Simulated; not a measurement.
Theory: DFT PBE, scalar-relativistic, plane waves, PAW. Cutoff 420 eV, Γ-centred meshes of about 0.25 Å⁻¹ or finer for metals and 0.3 Å⁻¹ for insulators (2π included), Gaussian smearing. No spin polarisation.

All energies are static (0 K, no zero-point motion).

Two relaxed structures of Mg₃ZrN₂:

A.

```
Mg Zr N
1.0
     3.21324    0.00000    0.00000
    -1.60662    2.78275    0.00000
     0.00000    0.00000   10.31445
Mg Zr N
3 1 2
Direct
  0.66667 0.33333 0.24472
  0.33333 0.66667 0.75528
  0.00000 0.00000 0.50000
  0.00000 0.00000 0.00000
  0.33333 0.66667 0.12513
  0.66667 0.33333 0.87487
```

B.

```
Mg Zr N
1.0
     1.60493    0.92661   10.28684
    -1.60493    0.92661   10.28684
     0.00000   -1.85322   10.28684
Mg Zr N
3 1 2
Direct
  0.74839 0.74839 0.74839
  0.25161 0.25161 0.25161
  0.50000 0.50000 0.50000
  0.00000 0.00000 0.00000
  0.62462 0.62462 0.62462
  0.37538 0.37538 0.37538
```

Problem. Which would you expect to be lower, and how large is the difference?

Solution. They are level within the accuracy (2 meV/atom apart, with A the lower in these runs). A has space group P-3m1 (No. 164), 15.4 Å³/atom and no gap on its mesh; B has space group R-3m (No. 166), 15.3 Å³/atom and no gap. Counting N atoms around Mg and Zr (those within 1.25 times the shortest such distance or 1.15 times the sum of covalent radii; a plus sign parts nearer from farther groups; the shortest distance is added where it is long for a bond; a slash parts the counts of unlike sites), A has Mg 3/6+6 from 4.3 Å, Zr 6 and B has Mg 2 from 3.8 Å/3, Zr 6. In A, Mg on a site of symmetry 3m has 3 N at 2.23 Å, 3 Zr at 3.13 Å and 9 Mg at 3.21–3.22 Å; Zr has 6 N at 2.26 Å, 6 Mg at 3.13 Å and 6 Zr at 3.21 Å; N is surrounded by 3 Mg at 2.23 Å and 3 Zr at 2.26 Å; 1 more site not described. In B, around Mg on a site of symmetry 3m lie 3 N at 2.22 Å, 3 Zr at 3.13 Å and 9 Mg at 3.21 Å; Zr has 6 N at 2.26 Å, 6 Mg at 3.13 Å and 6 Zr at 3.21 Å; N is surrounded by 3 Mg at 2.22 Å and 3 Zr at 2.26 Å; 1 more site not described. Both come from trial cells of a structure search.

For metals, differences of a few meV/atom aren't resolved. Trial moments fell under 0.15 μB along the way in P-3m1 and R-3m; another start might hold them. With atoms moved at random, A came back. B had no clear such test and can be a saddle point.

Wall time of the runs, where recorded: PBE single point (2 runs, 6 atoms), 13 to 27 s each on one thread; PBE cell relaxation (2 runs, 6 atoms), 87 s to 3.8 min each on one thread; PBE phonon run, 14 min on 3 threads. They ran on Intel Xeon Platinum 8259CL (Skylake/Cascade Lake). Launch command of the longest: `dft run input.yaml --threads 3 --pin off --max-ram 7680MiB --backend cpu --events-out ev --progress --plain --runs-dir out`. This isn't a like-for-like benchmark. The hosts were shared with other jobs. The program was a development build.
